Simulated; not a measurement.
# Structure relaxation of SiB3

Theory: DFT PBE, scalar-relativistic, plane waves, PAW. Cutoff 420 eV, Γ-centred k mesh, Gaussian smearing, no spin polarisation in the final step.

The start puts SiB3 on the BiF3 (D0_3) structure type (Fm-3m, No. 225), with Si in place of Bi, B in place of F, at a guessed volume.

```xyz
4
Lattice="0.0000 2.6962 2.6962 2.6962 0.0000 2.6962 2.6962 2.6962 0.0000" Properties=species:S:1:pos:R:3 pbc="T T T"
Si    0.0000    0.0000    0.0000
B     2.6962    2.6962    2.6962
B     1.3481    1.3481    1.3481
B     4.0443    4.0443    4.0443
```

Cell and atoms relax at zero pressure; the relaxation can't lower the symmetry of the start. After a coarse first stage the cell is made exact in the group found at 0.06 Å.

The zero of energy is the elements' standard structures at the same level; no fitted shifts are applied.

Question: What does it relax into?

Answer: It keeps Fm-3m (No. 225). The result has the BiF3 (D0_3) structure. Conventional cell: a = 5.101 Å. Si has 8 B at 2.21 Å and 6 B at 2.55 Å; B on Wyckoff site b (1 atom of the primitive cell) has 8 B at 2.21 Å and 6 Si at 2.55 Å; B on Wyckoff site c (2 atoms of the primitive cell) has 4 B at 2.21 Å, 4 Si at 2.21 Å and 6 B at 2.55 Å.

```
Si B
1.0
     0.00000    2.55043    2.55043
     2.55043    0.00000    2.55043
     2.55043    2.55043    0.00000
Si B
1 3
Direct
  0.00000 0.00000 0.00000
  0.50000 0.50000 0.50000
  0.25000 0.25000 0.25000
  0.75000 0.75000 0.75000
```

Question: What are its volume, energy, density and gap?

Answer: The volume per atom is 8.29 Å³, the density is 3.03 g/cm³ and the energy over the elements is 1.61 eV/atom. The gap on the 16×16×16 mesh is 0 eV (a metal).

The final run used a 16×16×16 mesh on its 4-atom cell and 0.10 eV smearing. For metals, differences of a few meV/atom aren't resolved. Symmetry constrained the relaxation, so the result can be a saddle point. The steps took roughly 15 core-seconds in all.

Cost: 3 runs of about 0.25 core-minutes in all, on Arm Neoverse V2 (shared hosts).